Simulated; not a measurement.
The system is PtS.

```
Pt S
1.0
     0.00000    2.89541    2.89541
     2.89541    0.00000    2.89541
     2.89541    2.89541    0.00000
Pt S
1 1
Direct
  0.00000 0.00000 0.00000
  0.25000 0.25000 0.25000
```

The cell comes from a database or a generator and needn't be the stable form of this composition.

Base run:

| Property | Result |
| --- | --- |
| Program | unnamed code |
| Functional | r2SCAN |
| Potentials or basis | built-in PAW |
| Cutoff | 500 eV |
| Density cutoff | 2000 eV |
| k mesh | 6 × 6 × 6 |
| Occupations | gaussian, width 0.05 eV |
| Spin | collinear spin, ferromagnetic start |
| Starting moments | [0.5, 0.0] μB |

Its results: band gap on the k mesh none (metal or under the smearing width); pressure -16.2 GPa; net moment 0.00 μB per cell.

Q: The run is repeated on the same cell with these changes: functional from r2SCAN to LDA; cutoff from 500 eV to 420 eV; density cutoff from 2000 eV to 1680 eV. What comes out?

A: Band gap on the k mesh none (metal or under the smearing width); pressure -19.5 GPa; net moment 0.00 μB per cell.

Caveats: so large a pressure means that the cell lies far from this level's equilibrium, or that cutoff or potentials fall short; the PAW data sets come from PBE, with cores solved anew for the run's functional, which leaves a small shift of forces and pressure; the magnetic or orbital state may not be the lowest (some runs).

Not every run made on this cell is shown here.

Wall-clock times with 2 atoms in the input: LDA single point, 1.6 s; r2SCAN single point, 7.6 s. They ran on 2 threads of Arm Neoverse V1. Launch command: `dft run input.yaml --threads 2 --pin off --max-ram 5632MiB --backend cpu --events-out ev --progress --plain --runs-dir out`. Each time covers all that its run computed. The hosts were shared with other jobs. The program was a development build.
